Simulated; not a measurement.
Sr2SeO, ordered on the rocksalt lattice (R-3m) with 4 atoms a cell, relaxed with r2SCAN: 6 runs, each a construction of maximally localised Wannier functions. The symmetry is R-3m (No. 166, trigonal); conventional cell a = 4.012 Å, c = 20.077 Å, 23.33 Å³ an atom. O has 6 Sr at 2.71 Å; Se has 6 Sr at 3.02 Å; Sr has 3 O at 2.71 Å and 3 Se at 3.02 Å. Simulation only: spin-unpolarised, and no claim that this is the phase found in nature.

```xyz
4
Lattice="2.0061 1.1582 6.6924 -2.0061 1.1582 6.6924 0.0000 -2.3165 6.6924" Properties=species:S:1:pos:R:3 pbc="T T T"
O     2.0061    1.1582    6.6924
Se    0.0000    0.0000   10.0387
Sr    0.0000    0.0000    5.2886
Sr    0.0000    0.0000   14.7888
```

Windows count from the top of the filled bands; a dash means that no such window was set (without an outer window there is no disentanglement). Rows marked drawn have settings drawn at random (some not listed).

```json
{"functional": "PBE", "SCF mesh": "6×6×6", "trial orbitals": "O s, O p, Se s, Se p", "functions": "8", "mesh": "6×6×6", "window (eV)": "–", "frozen (eV)": "–", "settings": "chosen", "Ω total (Å²)": "15.96", "Ω invariant (Å²)": "14.29", "largest spread (Å²)": "2.06", "least projectability": "0.59", "interpolation miss of the model's filled bands (eV, to the nearest computed level)": "0.019"}
{"functional": "r2SCAN", "SCF mesh": "6×6×6", "trial orbitals": "O p, Se p", "functions": "6", "mesh": "6×6×6", "window (eV)": "–", "frozen (eV)": "–", "settings": "chosen", "Ω total (Å²)": "11.45", "Ω invariant (Å²)": "11.38", "largest spread (Å²)": "2.55", "least projectability": "0.89", "interpolation miss of the model's filled bands (eV, to the nearest computed level)": "0.014"}
{"functional": "HSE06", "SCF mesh": "6×6×6", "trial orbitals": "O p, Se p", "functions": "6", "mesh": "6×6×6", "window (eV)": "–", "frozen (eV)": "–", "settings": "chosen", "Ω total (Å²)": "11.37", "Ω invariant (Å²)": "11.31", "largest spread (Å²)": "2.55", "least projectability": "0.90", "interpolation miss of the model's filled bands (eV, to the nearest computed level)": "–"}
{"functional": "PBE", "SCF mesh": "6×6×6", "trial orbitals": "O p, Se p (loose tolerance)", "functions": "6", "mesh": "6×6×6", "window (eV)": "–", "frozen (eV)": "–", "settings": "drawn", "Ω total (Å²)": "11.94", "Ω invariant (Å²)": "11.85", "largest spread (Å²)": "2.65", "least projectability": "0.88", "interpolation miss of the model's filled bands (eV, to the nearest computed level)": "0.019"}
```

Task: Estimate from these rows what the further settings give.

| functional | SCF mesh | trial orbitals | functions | mesh | window (eV) | frozen (eV) | settings |
| --- | --- | --- | --- | --- | --- | --- | --- |
| PBE | 6×6×6 | O s, O p, Se s, Se p | 8 | 4×4×4 | – | – | chosen |
| PBE | 6×6×6 | O p, Se p | 6 | 6×6×6 | – | – | chosen |

Result:

| functional | SCF mesh | trial orbitals | functions | mesh | window (eV) | frozen (eV) | settings | Ω total (Å²) | Ω invariant (Å²) | largest spread (Å²) | least projectability | interpolation miss of the model's filled bands (eV, to the nearest computed level) |
| --- | --- | --- | --- | --- | --- | --- | --- | --- | --- | --- | --- | --- |
| PBE | 6×6×6 | O s, O p, Se s, Se p | 8 | 4×4×4 | – | – | chosen | 15.00 | 13.35 | 1.93 | 0.59 | 0.082 |
| PBE | 6×6×6 | O p, Se p | 6 | 6×6×6 | – | – | chosen | 11.94 | 11.85 | 2.64 | 0.88 | 0.019 |

For O s, O p, Se s, Se p with PBE the spread goes 15.00 Å² (4×4×4), 15.96 Å² (6×6×6): finite differences on a coarse mesh understate it.

The runs are scalar-relativistic, without spin-orbit coupling.

Run times: 6 timed runs behind this (inputs of 4 atoms) needed 4.2 s to 9 min of wall time each (median 5.5 s), on 4 threads of Arm Neoverse V1. Launch command: `dft run input.yaml --threads 4 --pin off --max-ram 3686MiB --backend cpu --events-out ev --progress --plain --runs-dir out`. The hosts were shared, so the times are rough. The program was a development build.
